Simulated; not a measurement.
The elements of this relaxed trial crystal are hidden behind letters.

```
lattice vectors (Å)
   3.8050    0.0000    0.0000
   0.0000    3.8453    5.3311
   0.0000   -3.8453    5.3311
fractional positions
X 0.0000 0.9930 0.9930
X 0.5000 0.9895 0.5112
X 0.5000 0.5112 0.9895
Z 0.0000 0.5100 0.5100
Q 0.5000 0.3520 0.3520
Q 0.0000 0.3598 0.9109
Q 0.0000 0.9109 0.3598
Q 0.5000 0.8737 0.8737
```

These are results of DFT PBE, scalar-relativistic, plane waves, PAW, not measurements. Plane waves to 420 eV, an 8×6×6 mesh through Γ for the 8-atom cell and 0.10 eV Gaussian smearing; no spin polarisation.

- Space group: Amm2 (No. 38)
- Conventional cell: a = 3.805 Å, b = 7.691 Å, c = 10.662 Å
- Volume per atom: 19.50 Å³
- Density: 4.64 g/cm³
- Energy over the elements: +0.14 eV/atom
- Gap on the 8×6×6 mesh of the 8-atom cell: 0 eV (a metal)

Energies are uncorrected and count from the elements' standard states at the same level.

Question: X is a d-block element of period 4, Z is a p-block element of period 5 and Q is a p-block element of period 3. Which elements are they?

Answer: X = Cu, Z = Sb, Q = P, so the formula is Cu3SbP4. Density times volume gives a mean mass of 4.64 × 19.50/1.6605 = 54.5 u per atom, and this set has 54.5 u. Around Cu on a site of symmetry mm2 lie 4 P at 2.29–2.30 Å; Sb has 4 P at 2.50–2.54 Å; around P on a site of symmetry mm2 lie 2 Cu at 2.28 Å and 2 Sb at 2.54 Å; 3 more sites not described. Other sets within the hints have nearly the same mass, so mass alone doesn't settle it; this one was computed.

These runs have no spin–orbit coupling, which can matter for Sb. Symmetry constrained the relaxation, so the result can be a saddle point. Another cell of the same search, in P-43m, lies 39 meV/atom lower, so this cell isn't the stable form at this level.

Run times: 3 of the runs behind this (PBE cell relaxation; inputs of 8 atoms) took 94 s to 8.1 min of wall time each, on one thread of Arm Neoverse V1. Launch command: `dft run input.yaml --threads 1 --pin off --max-ram 2560MiB --backend cpu --events-out ev --progress --plain --runs-dir out`. The hosts were shared with other jobs. The program was a development build.
